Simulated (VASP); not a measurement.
The system is Fe.

```xyz
4
Lattice="3.2210 0.0000 0.0000 -1.6105 2.7894 0.0000 0.0000 0.0000 5.3146" Properties=species:S:1:pos:R:3 pbc="T T T"
Fe    0.0000    1.8596    2.3251
Fe    1.6105    0.9298    4.9824
Fe    1.6105    0.9298    2.9895
Fe    0.0000    1.8596    0.3322
```

The cell was built by a generator and needn't be a form met in nature.

```yaml
Program: VASP 6.6.1
Task: relaxation of cell and atoms
Functional: PBEsol
Potentials_or_basis: VASP PAW PBE potentials, release 64 (Fe)
Cutoff: 600 eV
k_mesh: 6 × 6 × 4
Occupations: gaussian, width 0.1 eV
Spin: no spin polarisation
```

At the start: pressure 31.7 GPa; volume 11.94 Å³/atom.

Q: How do energy, volume and symmetry change on relaxing?

A: Over 8 steps the energy falls by 155.3 meV/atom and the volume is 13.71 Å³/atom (+14.8 %); space group P6_3/mmc (No. 194, to 0.05 Å).

Step by step:
| step | energy change (eV) | largest force (eV/Å) | pressure (GPa) | volume (Å³) |
| --- | --- | --- | --- | --- |
| 1 | 0.0000 | 0.1239 | 31.69 | 47.75 |
| 2 | 0.7133 | 0.0014 | -19.94 | 66.00 |
| 3 | -0.5985 | 0.0896 | 5.00 | 53.37 |
| 4 | -0.6180 | 0.0869 | -1.48 | 55.38 |
| 5 | -0.6207 | 0.0877 | 0.25 | 54.91 |
| 6 | -0.6202 | 0.0872 | -0.53 | 55.06 |
| 7 | -0.6210 | 0.0236 | 0.72 | 54.74 |
| 8 | -0.6212 | 0.0090 | 0.08 | 54.83 |

Final structure:
```cif
data_structure
_symmetry_space_group_name_H-M 'P 1'
_symmetry_Int_Tables_number 1
_cell_length_a 3.3721
_cell_length_b 3.3721
_cell_length_c 5.5673
_cell_angle_alpha 90.000
_cell_angle_beta 90.000
_cell_angle_gamma 120.000
_cell_volume 54.83
loop_
_atom_site_label
_atom_site_type_symbol
_atom_site_fract_x
_atom_site_fract_y
_atom_site_fract_z
_atom_site_occupancy
Fe1 Fe 0.33333 0.66667 0.43853 1
Fe2 Fe 0.66667 0.33333 0.93853 1
Fe3 Fe 0.66667 0.33333 0.56147 1
Fe4 Fe 0.33333 0.66667 0.06147 1
```

Caveat: the k mesh is coarse (spacing up to 0.38 Å⁻¹), so the values aren't converged; the PAW data sets were made with another functional, which shifts forces and pressure a little; the run has no spin polarisation.

Run time: the PBEsol cell relaxation behind this (4 atoms in its input) took 4.1 min (wall time) on one MPI rank of Intel Xeon Platinum 8488C (Sapphire Rapids). Launch command: `mpirun -np 1 vasp_std > vasp.out`. The host was shared, so the time is rough.
